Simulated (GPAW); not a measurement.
Runs of GPAW 26.7.0 on GaF. It takes space group F-43m (No. 216, cubic). Conventional cell: a = 5.154 Å, b = 5.154 Å, c = 5.154 Å, α = 90.00°, β = 90.00°, γ = 90.00°. Around Ga (site symmetry -43m) lie 4 F at 2.23 Å. Around F (site symmetry -43m) lie 4 Ga at 2.23 Å. The cell was built by a generator and needn't be a form met in nature.

| task | level | potentials or basis | cell | k mesh | cutoff (eV) | maxiter | ranks | exact-exchange share | eigensolver | optimizer | mesh quality | gap on the mesh (eV) | pressure (GPa) | relaxed volume (Å³/atom) |
| --- | --- | --- | --- | --- | --- | --- | --- | --- | --- | --- | --- | --- | --- | --- |
| single point | PBEh(alpha) | GPAW PAW data sets (gpaw-data 1.2.1), pw | as given | 3 × 3 × 3 | 600 | 60 | 4 | 0.2 | - | - | coarse | 3.83 | - | - |
| relaxation of cell and atoms | BLYP | PAW data sets generated in the run's folder for this functional, pw | relaxed | 9 × 9 × 9 | 800 | 150 | - | - | davidson | FIRE | not flagged | (c) | 0.1 | 23.18 |
| relaxation of cell and atoms | RPBE+D3(BJ) | the program's PAW data sets (release 1.2.1) made for this functional, pw | relaxed | 9 × 9 × 9 | 800 | 150 | - | - | - | BFGS | not flagged | 2.68 | 0.0 | 24.19 |
| relaxation of cell and atoms | PBEsol+D4 | PAW data sets generated in the run's folder for this functional, pw | relaxed | 9 × 9 × 9 | 800 | 150 | - | - | - | FIRE | not flagged | 1.97 | -0.2 | 21.14 |
| single point | PBEh(alpha) | GPAW PAW data sets (gpaw-data 1.2.1), pw | as given | 3 × 3 × 3 | 600 | 60 | 4 | 0.5 | - | - | coarse | 5.65 | - | - |
| relaxation of cell and atoms | revPBE+D3(BJ) | the program's PAW data sets (release 1.2.1) made for this functional, pw | relaxed | 9 × 9 × 9 | 800 | 150 | - | - | - | BFGS | not flagged | 2.71 | -0.2 | 24.51 |
| relaxation of cell and atoms | RPBE+D4 | the program's PAW data sets (release 1.2.1) made for this functional, pw | relaxed | 9 × 9 × 9 | 800 | 150 | - | - | - | FIRE | not flagged | (a) | -0.1 | (d) |
| band structure | r2SCAN | GPAW PAW data sets (gpaw-data 1.2.1), pw | as given | 9 × 9 × 9 | 800 | 150 | - | - | - | - | not flagged | 1.14 | (b) | - |

Alike in all rows: no spin polarisation; smearing fermi-dirac 0.05 eV.

**Question.** Estimate the missing entries.

**Answer.** (a) 2.34; (b) 10.4; (c) 2.60; (d) 22.10.

Caveats: some runs use coarse meshes; an odd mesh through Γ misses points on the zone boundary, where band edges often lie (some runs); the data sets keep Ga 3d, Li 1s and Be 1s frozen, and some such compounds lay over 1.5 % in volume off other programs (some runs); the real-space grid changes only in steps as the cell moves (some runs); the volume moved by over 15 % at a fixed basis, so the end points are rough (some runs); the PAW data sets were made with another functional, which shifts forces and pressure a little (some runs); exact exchange converges slowly with the k mesh, and this mesh is small (some runs); the mesh misses the band edges, which the band path finds closer together (some runs).

A k mesh can miss the band edges, and the runs leave out spin-orbit coupling on Ga.

Runs at the PBE level aren't shown here.

Wall time of the runs with 2 atoms in the input: BLYP cell relaxation, 74 s on one thread; r2SCAN band structure, 83 s on one thread; PBEh(alpha) single point (2 runs), 73 s to 1.7 min each on 4 MPI ranks; revPBE+D3(BJ) cell relaxation, 96 s on one thread; RPBE+D3(BJ) cell relaxation, 2.4 min on one thread; PBEsol+D4 cell relaxation, 6.1 min on one thread; RPBE+D4 cell relaxation, 7.3 min on one thread. They ran on Arm Neoverse V2. The times give a sense of scale, and aren't a controlled comparison. The hosts were shared with other jobs.
